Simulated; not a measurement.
Method: DFT PBE, scalar-relativistic, plane waves, PAW. All cells share a 420 eV cutoff and Γ-centred k meshes spaced at most about 0.3 Å⁻¹ (about 0.25 or finer for metals, 2π included). No spin polarisation.

Temperature and zero-point effects are left out.

Two forms of Si₃Ge₂Pt were relaxed alike.

A.

```cif
data_structure
_symmetry_space_group_name_H-M 'P4/mmm'
_symmetry_Int_Tables_number 123
_cell_length_a 3.5741
_cell_length_b 3.5741
_cell_length_c 9.7240
_cell_angle_alpha 90.000
_cell_angle_beta 90.000
_cell_angle_gamma 90.000
_cell_volume 124.22
loop_
_atom_site_label
_atom_site_type_symbol
_atom_site_symmetry_multiplicity
_atom_site_Wyckoff_symbol
_atom_site_fract_x
_atom_site_fract_y
_atom_site_fract_z
_atom_site_occupancy
Si1 Si 1 a 0.00000 0.00000 0.00000 1
Si2 Si 2 h 0.50000 0.50000 0.75378 1
Ge1 Ge 1 b 0.00000 0.00000 0.50000 1
Ge2 Ge 1 d 0.50000 0.50000 0.50000 1
Pt1 Pt 1 c 0.50000 0.50000 0.00000 1
```

B.

```cif
data_structure
_symmetry_space_group_name_H-M 'Cmmm'
_symmetry_Int_Tables_number 65
_cell_length_a 5.4173
_cell_length_b 9.6986
_cell_length_c 4.6548
_cell_angle_alpha 90.000
_cell_angle_beta 90.000
_cell_angle_gamma 90.000
_cell_volume 244.57
loop_
_atom_site_label
_atom_site_type_symbol
_atom_site_symmetry_multiplicity
_atom_site_Wyckoff_symbol
_atom_site_fract_x
_atom_site_fract_y
_atom_site_fract_z
_atom_site_occupancy
Si1 Si 4 i 0.00000 0.24895 0.00000 1
Si2 Si 2 a 0.00000 0.00000 0.00000 1
Ge1 Ge 4 h 0.75660 0.00000 0.50000 1
Pt1 Pt 2 b 0.50000 0.00000 0.00000 1
```

Problem. Which would you expect to be lower, and how large is the difference?

Solution. B is lower, by 112 meV/atom. A has space group P4/mmm (No. 123), 20.7 Å³/atom and no gap on its mesh; B has space group Cmmm (No. 65), 20.4 Å³/atom and no gap. The shortest distance is 2.39 Å (Si–Pt) in A and 2.41 Å (Si–Si) in B. A holds Ge–Ge nets (shortest 2.53 Å); B holds Si–Si units of three or more atoms (shortest 2.41 Å) and Ge–Ge chains (shortest 2.64 Å). Even the lower one lies +0.43 eV/atom against the reference forms of the elements (uncorrected), so neither is stable at this level. In A, Si on a site of symmetry 4/mmm has 4 Pt at 2.53 Å; Ge on its first site is surrounded by 4 Ge at 2.53 Å; Pt has 6 Si at 2.39–2.53 Å; 2 more sites not described. In B, Si on a site of symmetry m2m has 1 Si at 2.41 Å, 1 Pt at 2.43 Å and 2 Si at 2.71 Å; Ge is surrounded by 2 Ge at 2.64–2.78 Å, 2 Si at 2.67 Å and 2 Pt at 2.71 Å; Pt has 2 Si at 2.43 Å, 2 Si at 2.71 Å and 4 Ge at 2.71 Å; 1 more site not described. Both come from invented guesses. The lowest form computed isn't among them: it has space group P6_3/mmc (No. 194), 17.4 Å³/atom and lies 0.35 eV/atom below the best shown.

Spin–orbit coupling, which can matter for Pt, is left out. Cells relaxed within their symmetry can be saddle points. Some types were kept out of the candidates beforehand, so the set may lack a known form.
